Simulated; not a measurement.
# HgTe: a single-point run

Aim: a sound single-point run of HgTe. The structure is shown as the input types it.

Method: density functional or hybrid calculation with the settings of its input, plane waves.

8 further runs of the same task are left out: 1 for a known fault of the program, 7 that didn't finish.

### Step 1. The system as given

Symmetry: F-43m, No. 216, cubic system. Conventional cell: a = 6.578 Å, b = 6.578 Å, c = 6.578 Å, α = 90.00°, β = 90.00°, γ = 90.00°. Hg (site symmetry -43m) is surrounded by 4 Te at 2.85 Å. Te (site symmetry -43m) has 4 Hg at 2.85 Å as nearest neighbours.

Structure file:

```xyz
2
Lattice="0.0000 3.2892 3.2892 3.2892 0.0000 3.2892 3.2892 3.2892 0.0000" Properties=species:S:1:pos:R:3 pbc="T T T"
Hg    0.0000    0.0000    0.0000
Te    1.6446    1.6446    1.6446
```

### Step 2. The run

Contents of input.yaml:

```yaml
crystal:
  lattice:
    - [0.0, 3.2891578878, 3.2891578878]
    - [3.2891578878, 0.0, 3.2891578878]
    - [3.2891578878, 3.2891578878, 0.0]
  atoms:
    - { symbol: Hg, position: [0.0, 0.0, 0.0] }
    - { symbol: Te, position: [0.25, 0.25, 0.25] }
kpoints:
  mp_grid: { grid: [4, 4, 4] }
hamiltonian:
  xc: pbe
scf:
  occupations: { method: gaussian, width: 1.5 }
  n_extra_bands: 4
output:
  forces: true
  stress: true
  eigenvalues: true
```

The run is started by

```bash
dft run input.yaml --threads 4 --pin off --max-ram 3686MiB --backend cpu --events-out ev --progress --plain --runs-dir out
```

Q: Will this input give a usable result? If not, why, and what should change?

The program finished normally. That alone doesn't make the input a sound one.

In the input, scf.occupations.width is 1.5. A smearing this wide moves electrons out of filled levels into empty ones.

To check: set scf.occupations.width to 0.05.

Cost: two timed runs behind this (inputs of 2 atoms) took 1.6 s of wall time each, on 4 threads (processor not recorded). The program was a development build.
